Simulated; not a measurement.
# A correction line for wB97M-V/cc-pVDZ: atomisation enthalpy at 298 K

The atomisation enthalpy at 298 K in kJ/mol of 6 O-containing molecules: x at wB97M-V/cc-pVDZ, y from tabulated heats of molecules and atoms (Active Thermochemical Tables, CRC Handbook of Chemistry and Physics). Shapes, held fixed at every level: PBE0-D4/def2-TZVP. Flexible molecules stand in one conformer, not always the lowest. Computed values hold a harmonic thermal term (PBE0-D4/def2-TZVP) and the atoms' spin-orbit lowering. Programs: an electronic-structure code.

```
                 molecule  x (kJ/mol)  y (kJ/mol)
          C2H6O (ethanol)        3202        3226
    C3H6O (allyl alcohol)        3803        3832
  C3H6O (propionaldehyde)        3874           ?
          C3H6O (acetone)        3908        3924
       C3H8O (1-propanol)        4374        4399
C3H8O2 (dimethoxymethane)        4729        4742
```

**Question.** Fit y = c + s·x to the known rows and predict y for C3H6O (propionaldehyde).

**Answer.** 
1. Means of the 5 rows: x = 4003.20, y = 4024.6.
2. Σ(Δx)² = 1355343, Σ(Δx·Δy) = 1347490, so the slope is 1347490/1355343 = 0.99421.
3. Intercept: 4024.6 − (0.99421) × 4003.20 = 44.6. The largest residual of the fit is 6.4.
4. C3H6O (propionaldehyde): 44.6 + 0.99421 × 3874 = 3896 kJ/mol.

The tabulated heats give 3893 kJ/mol, so the prediction is off by +3 kJ/mol, within the largest residual. Uncorrected, wB97M-V/cc-pVDZ misses it by -19 kJ/mol, and the other rows by 21 on average. The line overshoots: the miss goes from -19 to +3. Left out in turn, the other rows are missed by 8 kJ/mol on average, so much of the error is systematic among these molecules.

Cost: 39 timed runs behind this took 0.53 s to 4.8 min of wall time each (median 47 s), on 1 to 4 threads of various Arm Neoverse and Intel Xeon processors (where recorded). Launch command of the longest: `dft run molecule.yaml --threads 1 --pin off --max-ram 3480MiB --events-out events.jsonl --progress --plain --runs-dir runs`. Some hosts were shared, and the program was a development build.
